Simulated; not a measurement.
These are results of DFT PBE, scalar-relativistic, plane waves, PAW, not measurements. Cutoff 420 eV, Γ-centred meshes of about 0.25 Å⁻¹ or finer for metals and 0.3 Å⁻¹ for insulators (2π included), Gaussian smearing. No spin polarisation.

Relaxed structures of ZnGa4O2, with energies over the first row. Coordination counts Ga or Zn atoms around O (for each partner element, those within 1.25 times its shortest distance or 1.15 times the sum of covalent radii, where it is the nearest in units of that sum or under 1.3).

| # | form | sites | V (Å³/atom) | coordination | ΔE (meV/atom) |
| --- | --- | --- | --- | --- | --- |
| 1 | I-42m | Zn 2a; Ga 8i; O 4d | 16.9 | O 4 | 0 |
| 2 | P-3m1 | Zn 1a; Ga 2d, 2d; O 2c | 17.6 | O 3 | 52 |
| 3 | P-3m1 | Zn 1b; Ga 2d, 2d; O 2c | 17.5 | O 3 | 105 |

A further structure, relaxed alike:

Space group P-4m2 (No. 115). a = 3.608 Å, b = 3.608 Å, c = 8.775 Å, α = 90.00°, β = 90.00°, γ = 90.00°
```tsv
atom	site	symmetry	x	y	z
Zn	1d	-4m2	0.0000	0.0000	0.5000
Ga	2g	2mm.	0.5000	0.0000	0.8941
Ga	2f	2mm.	0.5000	0.5000	0.6515
O	1a	-4m2	0.0000	0.0000	0.0000
O	1b	-4m2	0.5000	0.5000	0.0000
```

Problem. Where does it fall in the ranking, and at what energy?

Solution. It falls between rows 2 and 3, 88 meV/atom above row 1, with space group P-4m2 (No. 115) and 16.3 Å³/atom. Counting Ga or Zn atoms around O, this cell and row 1 both have O 4. Around Zn lie 8 Ga at 2.88 Å; Ga on its first site has 4 O at 2.03 Å, 2 Ga at 2.79 Å and 4 Ga at 3.16 Å; Ga on its second site has 3 Ga at 2.66–2.79 Å, 4 Zn at 2.88 Å and 1 O at 3.06 Å; O on its first site is surrounded by 4 Ga at 2.03 Å and 4 O at 2.55 Å; 1 more site not described.

The k mesh leaves some 4 meV/atom of noise in the energy of each metallic cell. Trial moments fell under 0.15 μB along the way in I-42m, P-3m1 and P-4m2; another start might hold them. With atoms moved at random, row 1 came back. Row 2, row 3 and the further cell had no clear such test and can be saddle points.

Wall times with 7 atoms in the input, where recorded: PBE single point (8 runs), 28 s to 2.2 min each; PBE cell relaxation (4 runs), 4.1 to 8.3 min each. They ran on one thread of Intel Xeon at 2.5 GHz (Skylake/Cascade Lake). Launch command: `dft run input.yaml --threads 1 --pin off --max-ram 2560MiB --backend cpu --events-out ev --progress --plain --runs-dir out`. This isn't a like-for-like benchmark. The hosts were shared, and the program was a development build.
